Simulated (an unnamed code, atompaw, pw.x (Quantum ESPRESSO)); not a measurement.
**What a changed setting does to a pw.x run (fcc Si)**

Potential: PAW, atompaw 4.2.0.5, LDA (PW92); core [Ne], reference 3s2 3p2; waves: 3s (bound): rc 2.30 bohr; 3s channel at -0.15 Ry: rc 2.05 bohr; 3p (bound): rc 2.30 bohr; 3p channel at 0.15 Ry: rc 2.25 bohr; 3d channel at 0.2 Ry: rc 2.30 bohr; local part: troulliermartins scheme with l = 3 at 0.5 Ry, radius 1.95 bohr; core correction: smooth core density matched at 1.45 bohr; augmentation: besselshape compensation charge, radius 2.16 bohr; PAW radius 2.30 bohr; waves and projectors: custom rrkj gramschmidtortho.

The reference run (k-mesh 15³, cutoffs 40/400 Ry, Fermi–Dirac 0.01 Ry, mixing_beta 0.4, conv_thr 1e-9, no spin) gives 1.19 GPa at 13.850 Å³/atom, where all-electron LAPW gives 0.45 GPa. This run, with its own iteration cap, changes k-mesh points per axis to 1, a wrong or extreme entry chosen on purpose.

```
&control
  calculation='scf', prefix='x', pseudo_dir='./', outdir='./tmp', tstress=.true., disk_io='none'
/
&system
  ibrav=0, nat=1, ntyp=1, ecutwfc=40, ecutrho=400, nbnd=9,
  occupations='smearing', smearing='fd', degauss=0.01
/
&electrons
  conv_thr=1e-09, mixing_beta=0.4, electron_maxstep=70
/
ATOMIC_SPECIES
Si 1.0 Si.UPF
CELL_PARAMETERS angstrom
  0.00000000 1.90607474 1.90607474
  1.90607474 0.00000000 1.90607474
  1.90607474 1.90607474 0.00000000
ATOMIC_POSITIONS crystal
Si 0.0000 0.0000 0.0000
K_POINTS automatic
1 1 1 0 0 0
```

```bash
pw.x < Si.scf.in > Si.scf.out
```

Question: How does the run end?

Answer: It converges in 11 iterations; the free energy moves by +16.50 eV/atom and the pressure by +200.47 GPa. The result is not a property of the crystal.

```
Message from routine setup:
     using ibrav=0 with symmetry is DISCOURAGED, use correct ibrav instead
     lattice parameter (alat)  =       5.0939  a.u.
     unit-cell volume          =      93.4644 (a.u.)^3
     number of electrons       =         4.00
     number of Kohn-Sham states=            9
     kinetic-energy cutoff     =      40.0000  Ry
     charge density cutoff     =     400.0000  Ry
     scf convergence threshold =      1.0E-09
     Exchange-correlation= SLA PW NOGX NOGC
     number of k points=     1  Fermi-Dirac smearing, width (Ry)=  0.0100
     negative rho (up, down):  8.656E-07 0.000E+00
     iteration #  1     ecut=    40.00 Ry     beta= 0.40
     negative rho (up, down):  1.284E-03 0.000E+00
     total energy              =     -43.40149871 Ry
     estimated scf accuracy    <       0.03686526 Ry
     iteration #  2     ecut=    40.00 Ry     beta= 0.40
     negative rho (up, down):  4.799E-03 0.000E+00
     total energy              =     -43.39936580 Ry
     estimated scf accuracy    <       0.00700176 Ry
     iteration #  3     ecut=    40.00 Ry     beta= 0.40
     negative rho (up, down):  5.053E-03 0.000E+00
     total energy              =     -43.40049345 Ry
     estimated scf accuracy    <       0.00040916 Ry
     [... 5 iterations left out ...]
     iteration #  9     ecut=    40.00 Ry     beta= 0.40
     negative rho (up, down):  6.120E-03 0.000E+00
     total energy              =     -43.40055463 Ry
     estimated scf accuracy    <          9.5E-09 Ry
     iteration # 10     ecut=    40.00 Ry     beta= 0.40
     negative rho (up, down):  6.119E-03 0.000E+00
     total energy              =     -43.40055463 Ry
     estimated scf accuracy    <          2.5E-09 Ry
     iteration # 11     ecut=    40.00 Ry     beta= 0.40
     negative rho (up, down):  6.119E-03 0.000E+00
     the Fermi energy is    23.1332 ev
!    total energy              =     -43.40055463 Ry
     estimated scf accuracy    <          9.2E-12 Ry
     smearing contrib. (-TS)   =      -0.04929601 Ry
     convergence has been achieved in  11 iterations
     negative rho (up, down):  6.119E-03 0.000E+00
          total   stress  (Ry/bohr**3)                   (kbar)     P=     2016.59
     Message from routine punch:
     Nothing written, as per user request (disk_io='none')
```

The run took about 2.7 s on one core of a shared host (Intel(R) Xeon(R) Platinum 8559C, 192 threads, 1488 GiB, load 82).

The version of Quantum ESPRESSO was 7.5.
